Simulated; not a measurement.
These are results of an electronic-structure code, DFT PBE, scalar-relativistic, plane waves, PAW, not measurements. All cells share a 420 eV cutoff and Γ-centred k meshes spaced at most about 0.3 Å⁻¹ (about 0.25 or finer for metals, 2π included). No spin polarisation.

Each guess is relaxed in cell and atoms at zero pressure, on a coarse mesh first where it starts far from rest and then on a converged one. The steps can't lower the symmetry of the start, but it can rise. Energies are static (0 K, no zero-point motion).

Two unrelaxed guesses for Ga₂GeO₂:

A.

```
Ga Ge O
1.0
     3.88825    0.00000    0.00000
     0.00000    3.88825    0.00000
     0.00000    0.00000    7.97935
Ga Ge O
4 2 4
Direct
  0.50000 0.18459 0.00000
  0.50000 0.81541 0.00000
  0.81541 0.50000 0.50000
  0.18459 0.50000 0.50000
  0.00000 0.00000 0.75000
  0.00000 0.00000 0.25000
  0.21897 0.50000 0.00000
  0.78103 0.50000 0.00000
  0.50000 0.21897 0.50000
  0.50000 0.78103 0.50000
```

B.

```
Ga Ge O
1.0
     3.92907    0.00000    0.00000
    -1.96454    3.40268    0.00000
     0.00000    0.00000    6.53224
Ga Ge O
2 1 2
Cartesian
  1.9646 1.1342 0.7436
  0.0000 2.2685 5.7886
  0.0000 0.0000 3.2661
  0.0000 2.2685 1.5849
  1.9646 1.1342 4.9474
```

**Question.** Where do they end, and which end is lower?

**Answer.** A ends lower, by 68 meV/atom. A: P4_2/mmc at 12.1 Å³/atom → P4_2/mmc at 14.3 Å³/atom; B: P-3m1 at 17.5 Å³/atom → P-3m1 at 15.2 Å³/atom. Counting O atoms around Ga and Ge (those within 1.25 times the shortest such distance or 1.15 times the sum of covalent radii; a plus sign parts nearer from farther groups; the shortest distance is added where it is long for a bond), the end of A has Ga 2+2, Ge 8 from 3.4 Å and the end of B has Ga 3 from 2.3 Å, Ge 6 from 2.4 Å. The end of A holds Ge–Ge chains (shortest 2.26 Å); in the end of B the shortest Ge–Ge distance is 3.18 Å. End of A. Conventional cell: a = 5.626 Å, c = 4.529 Å. Ga is surrounded by 2 O at 1.99 Å, 2 O at 2.27 Å and 1 Ga at 2.60 Å; around Ge lie 2 Ge at 2.26 Å; around O lie 2 Ga at 1.99 Å and 2 Ga at 2.27 Å. End of B. Conventional cell: a = 3.181 Å, c = 8.657 Å. Ga has 3 O at 2.30 Å; Ge has 6 O at 2.37 Å; around O lie 3 Ga at 2.30 Å and 3 Ge at 2.37 Å.

Ends held by symmetry can be saddle points. Neither end is the lowest form computed: that has space group P-3m1 (No. 164) and lies 290 meV/atom below the better end. No dispersion correction is applied, so the spacing and binding between layers, chains or molecules are poorly described (P-3m1), and this can change margins and order among such cells. Some candidate types were left out of the draw beforehand, so a known form may be missing.
